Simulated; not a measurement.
# CdGeAs2: the cost of one run

Method: DFT, plane waves, PAW, no spin polarisation.

### Step 1. The starting structure

The cell holds 4 atoms (As2CdGe): a = 7.265 Å, b = 7.265 Å, c = 7.265 Å, α = 33.49°, β = 33.49°, γ = 33.49°.

Structure file:

```cif
data_structure
_symmetry_space_group_name_H-M 'P 1'
_symmetry_Int_Tables_number 1
_cell_length_a 7.2645
_cell_length_b 7.2645
_cell_length_c 7.2645
_cell_angle_alpha 33.492
_cell_angle_beta 33.492
_cell_angle_gamma 33.492
_cell_volume 103.97
loop_
_atom_site_label
_atom_site_type_symbol
_atom_site_fract_x
_atom_site_fract_y
_atom_site_fract_z
_atom_site_occupancy
Cd1 Cd 0.00444 0.00444 0.00444 1
Ge1 Ge 0.49380 0.49380 0.49380 1
As1 As 0.37841 0.37841 0.37841 1
As2 As 0.87335 0.87335 0.87335 1
```

### Step 2. Run 1: PBEsol

input.yaml reads:

```yaml
crystal:
  lattice:
    - [2.0931546039, 1.208483374, 6.8506798511]
    - [-2.0931546039, 1.208483374, 6.8506798511]
    - [0.0, -2.416966748, 6.8506798511]
  atoms:
    - { symbol: Cd, position: [1.0044413999, 0.0044413999, 0.0044413999] }
    - { symbol: Ge, position: [0.4938003046, 0.4938003046, 0.4938003046] }
    - { symbol: As, position: [0.3784075677, 0.3784075677, 0.3784075677] }
    - { symbol: As, position: [0.8733507278, 0.8733507278, 0.8733507278] }
kpoints:
  mp_grid: { grid: [4, 4, 4] }
hamiltonian:
  xc: pbesol
scf:
  occupations: { method: fermi_dirac, width: 0.146 }
md:
  ensemble: nve
  temperature: 1700
  timestep: 1.0
  n_steps: 30
  initial_velocities: maxwell_boltzmann
  seed: 1360
```

The run is started by

```bash
$ dft run input.yaml --threads 4 --pin off --max-ram 3686MiB --backend cpu --events-out ev --progress --plain --runs-dir out
```

Q: Estimate wall time and peak memory on 4 threads of Arm Neoverse N1, shared host.

About 91 s, with a peak of 0.54 GiB.
